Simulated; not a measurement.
All numbers below come from an electronic-structure code, DFT PBE, scalar-relativistic, plane waves, PAW. All cells share a 420 eV cutoff and Γ-centred k meshes spaced at most about 0.3 Å⁻¹ (about 0.25 or finer for metals, 2π included). Spin is collinear.

These are static total energies at zero pressure.

Task: Order these relaxed structures of Ni2Cl by energy, lowest first, with the energy over the lowest of them.
A.
(parallel moments up to 0.5 μB)
```xyz
3
Lattice="3.0806 0.0000 0.0000 -1.5403 2.6679 0.0000 0.0000 0.0000 5.0831" Properties=species:S:1:pos:R:3 pbc="T T T"
Ni    1.5403    0.8893    3.3296
Ni    0.0000    1.7786    1.7535
Cl    0.0000    0.0000    0.0000
```

B.
(parallel moments up to 0.7 μB)
```xyz
3
Lattice="4.1119 0.0000 0.0000 -2.0559 3.5610 0.0000 0.0000 0.0000 2.9316" Properties=species:S:1:pos:R:3 pbc="T T T"
Ni    0.0000    2.3740    1.4658
Ni    2.0559    1.1870    1.4658
Cl    0.0000    0.0000    0.0000
```

C.
(parallel moments up to 0.7 μB)
```xyz
3
Lattice="0.0000 2.8386 2.8386 2.8386 0.0000 2.8386 2.8386 2.8386 0.0000" Properties=species:S:1:pos:R:3 pbc="T T T"
Ni    1.4193    1.4193    1.4193
Ni    2.8386    2.8386    2.8386
Cl    0.0000    0.0000    0.0000
```

D.
(parallel moments up to 0.9 μB)
```xyz
6
Lattice="3.2968 0.0000 0.0000 0.0000 3.2968 0.0000 0.0000 0.0000 9.7092" Properties=species:S:1:pos:R:3 pbc="T T T"
Ni    0.0000    0.0000    0.0000
Ni    1.6484    1.6484    0.0000
Ni    0.0000    1.6484    1.7855
Ni    1.6484    0.0000    7.9237
Cl    0.0000    1.6484    6.7602
Cl    1.6484    0.0000    2.9490
```

Result: D (0 meV/atom), A (76 meV/atom), C (438 meV/atom), B (568 meV/atom). Forms: D P4/nmm; A anti-cadmium iodide type, P-3m1; C F-43m; B P6/mmm. Counting Cl atoms around Ni (those within 1.25 times the shortest such distance or 1.15 times the sum of covalent radii; the shortest distance is added where it is long for a bond; a slash parts the counts of unlike sites): D has Ni 4/4 from 3.4 Å; A has Ni 3; C has Ni 4/6 from 2.8 Å; B has Ni 6 from 2.8 Å. All come from invented guesses. Even the lowest of the cells shown lies +0.17 eV/atom against the elements.

Weakly bound directions are ill-defined at this level, which has no dispersion term (P4/nmm), and this can change margins and order among such cells. No Hubbard U is applied to the 3d shell of Ni. Another magnetic order may lie lower. Cells relaxed within their symmetry can be saddle points. Some structure types and database cells were kept out of the candidates from the start, so a known form may be missing.
